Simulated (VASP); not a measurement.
# Settings for CdSe: relaxation of the cell

CdSe, P6_3mc (no. 186), 4 atoms in the cell. SCAN; PAW potentials Cd, Se (PBE set). VASP 6.6.1. The cell is changed on purpose: volume scaled by 1.1.

Wanted: cell volume within 0.05 %; lattice lengths within 0.03 %; shortest distances from each atom, periodic images included within 0.002 Å.

What the run is for: cell.

The series start from Plane-wave cutoff (eV): 410; k-point mesh: 5 × 5 × 3; Relaxation passes: 2; Ionic threshold (EDIFFG): -0.005; Electronic threshold (eV): 1e-6; Precision mode (PREC): Accurate; Relaxation algorithm: IBRION=2 POTIM=0.5. Each series keeps the choices made before it, and each single choice may use up half of a tolerance. Times cover all steps of a run.

## Plane-wave cutoff (eV)

| Plane-wave cutoff (eV) | Cell volume (Å³) | Lattice lengths, largest deviation against the largest value | Shortest distances from each atom, periodic images included, largest deviation (Å) | Time (s) |
|---|---|---|---|---|
| 280 | 114 | 0.57 % | 0.0081 | 290 |
| 320 | 114.8 | 0.15 % | 0.0013 | 345 |
| 360 | 114.2 | 0.48 % | 0.0071 | 314 |
| 410 | 114.2 | 0.33 % | 0.0065 | 405 |
| 480 | 114.8 | 0.042 % | 0.0018 | 506 |
| 580 | 114.9 | 0.028 % | 0.0019 | 684 |
| 720 (reference) | 114.9 | 0 % | 0.0000 | 872 |

Chosen: 720; the next looser run is off by more than half of the tolerance, so convergence isn't shown beyond this value.

## k-point mesh

| k-point mesh | Cell volume (Å³) | Lattice lengths, largest deviation against the largest value | Shortest distances from each atom, periodic images included, largest deviation (Å) | Time (s) |
|---|---|---|---|---|
| 3 × 3 × 2 | 115.7 | 0.59 % | 0.0124 | 368 |
| 4 × 4 × 2 | 115 | 0.2 % | 0.0026 | 562 |
| 5 × 5 × 3 | 114.9 | 0.035 % | 0.0007 | 872 |
| 6 × 6 × 3 | 114.9 | 0.0034 % | 0.0001 | 912 |
| 7 × 7 × 4 (reference) | 114.9 | 0 % | 0.0000 | 1147 |

Chosen: 6 × 6 × 3, the loosest value from which every tighter one stays within half of the tolerance.

## Relaxation passes

| Relaxation passes | Cell volume (Å³) | Lattice lengths, largest deviation against the largest value | Shortest distances from each atom, periodic images included, largest deviation (Å) | Time (s) |
|---|---|---|---|---|
| 1 | 114.9 | 0 % | 0.0000 | 825 |
| 2 | 114.9 | 0 % | 0.0000 | 912 |
| 3 (reference) | 114.9 | 0 % | 0.0000 | 1033 |

Chosen: 1.

## All choices together

| Input | Cell volume (Å³) | Lattice lengths, largest deviation against the largest value | Shortest distances from each atom, periodic images included, largest deviation (Å) | Time (s) |
|---|---|---|---|---|
| the program's defaults (naive) | 113.7 | 0.36 % | 0.0126 | 24 |
| chosen settings | 114.9 | 0.0034 % | 0.0001 | 825 |
| reference settings throughout | 114.9 | 0 % | 0.0000 | 1267 |

The chosen settings stay within the tolerance of the reference run, but the reference itself isn't shown to be converged in: Plane-wave cutoff (eV), Ionic threshold (EDIFFG), Electronic threshold (eV).

Values of the reference run: Lattice lengths: 4.33, 4.33, 7.074 Å.

## The input

INCAR.step1:
```
  METAGGA = SCAN
  ISMEAR = 0
  SIGMA = 0.03
  LWAVE = F
  LCHARG = F
  NSW = 80
  PREC = Accurate
  LASPH = T
  LREAL = F
  ALGO = Normal
  EDIFF = 1E-6
  NELM = 120
  GGA_COMPAT = F
  IBRION = 2
  ISIF = 3
  EDIFFG = -0.005
  NELMIN = 4
  ENCUT = 720
  EFERMI = MIDGAP
  LMIXTAU = T
  KPAR = 8
  POTIM = 0.5
```

INCAR.step2, as INCAR.step1 but for:
```
- NSW = 80
- IBRION = 2
- ISIF = 3
- EDIFFG = -0.005
- NELMIN = 4
- POTIM = 0.5
+ ISIF = 2
```

KPOINTS:
```
Automatic mesh
0
Gamma
  6 6 3
  0 0 0
```

POSCAR.step1:
```
CdSe
1.0
    4.4388044965      0.0000000000      0.0000000000
   -2.2194022482      3.8441174564      0.0000000000
    0.0000000000      0.0000000000      7.2466064105
Cd Se
2 2
Direct
    0.6666666667      0.3333333333      0.5000000000
    0.3333333333      0.6666666667      0.0000000000
    0.6666666667      0.3333333333      0.8850000000
    0.3333333333      0.6666666667      0.3850000000
```

Commands (each step's output is kept before the next begins):
```
cat potpaw_PBE.64/Cd/POTCAR potpaw_PBE.64/Se/POTCAR > POTCAR
cp INCAR.step1 INCAR
cp POSCAR.step1 POSCAR
mpirun -np 8 vasp_std > vasp.out
cp CONTCAR POSCAR
cp INCAR.step2 INCAR
mpirun -np 8 vasp_std > vasp.out
```

The chosen input took VASP 6.6.1 825 s on 8 cores (AMD EPYC 7R13 (Zen 3)), a shared host.

## An input that fails: ionic step far too long

It runs to its end, but against the unchanged starting input it is off by 0.036 % in the cell volume, 0.18 % in the lattice lengths, 0.0005 Å in the shortest distances from each atom, periodic images included.

Changes against the starting input:
```
(steps 1 and 2)
- NSW = 80
- NELM = 120
- IBRION = 2
- POTIM = 0.5
+ NSW = 30
+ NELM = 80
+ IBRION = 1
+ POTIM = 3.0
```
